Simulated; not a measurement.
# Equation of state of YbP

```cif
data_structure
_symmetry_space_group_name_H-M 'F-43m'
_symmetry_Int_Tables_number 216
_cell_length_a 6.2882
_cell_length_b 6.2882
_cell_length_c 6.2882
_cell_angle_alpha 90.000
_cell_angle_beta 90.000
_cell_angle_gamma 90.000
_cell_volume 248.64
loop_
_atom_site_label
_atom_site_type_symbol
_atom_site_symmetry_multiplicity
_atom_site_Wyckoff_symbol
_atom_site_fract_x
_atom_site_fract_y
_atom_site_fract_z
_atom_site_occupancy
Yb1 Yb 4 a 0.00000 0.00000 0.00000 1
P1 P 4 d 0.25000 0.25000 0.75000 1
```

The runs use the primitive cell with vectors (0.000, 3.144, 3.144), (3.144, 0.000, 3.144), (3.144, 3.144, 0.000) Å, to which the k mesh refers.

The cell was built from the zincblende type and relaxed in the same program, and has space group F-43m; it needn't be a known or the stable phase.

Semilocal functionals without a Hubbard term describe localised f shells poorly; where the shell is localised, the real material differs.

No spin–orbit coupling, which matters for the heavy atoms here.

Levels of theory: DFT, PBE, all-electron LAPW, scalar-relativistic; DFT, PBE, PAW with the program's default frozen-core files, scalar-relativistic.

For LAPW: a Γ-centred 9×9×9 k mesh, Fermi–Dirac smearing of 0.05 eV, basis error target 0.5 meV/atom, no spin polarisation. PAW takes a cutoff of 420 eV at this cell. The runs share mesh, smearing and spin set-up. Plane-wave (PAW) pressures include the program's estimate of the Pulay term.

The cell above is scaled evenly, with fractional coordinates and shape held.

```
V/V(cell)  V (Å³/atom)  P, LAPW (GPa)  P, PAW (GPa)  free energy over the lowest listed, PAW (meV/atom)
   0.9600       29.837              ?             ?                                                   ?
   0.9800       30.459           0.82          0.82                                                 1.5
   1.0000       31.080          -0.03         -0.03                                                 0.0
   1.0200       31.702          -0.80         -0.80                                                 1.6
   1.0400       32.323          -1.49         -1.50                                                 6.1
```

Question: Fill in the row V/V(cell) = 0.9600.

Answer: P, LAPW (GPa) = 1.76, P, PAW (GPa) = 1.76, free energy over the lowest listed, PAW (meV/atom) = 6.5.

Question: What do Birch–Murnaghan fits to the pressures give?

Answer: LAPW: V0 = 31.06 Å³/atom, B0 = 41 GPa, B0′ = 4.0; PAW: V0 = 31.06 Å³/atom, B0 = 41 GPa, B0′ = 4.0.

PAW's V0 lies 0.00 % from the all-electron value and its B0 0.1 %. Symmetry fixes shape and coordinates here, so this is the relaxed modulus.

Time and hardware: 10 timed runs behind this (inputs of 2 atoms) took 6.6 to 40 s of wall time each (median 27 s), on one thread (processor not recorded). The program was a development build.
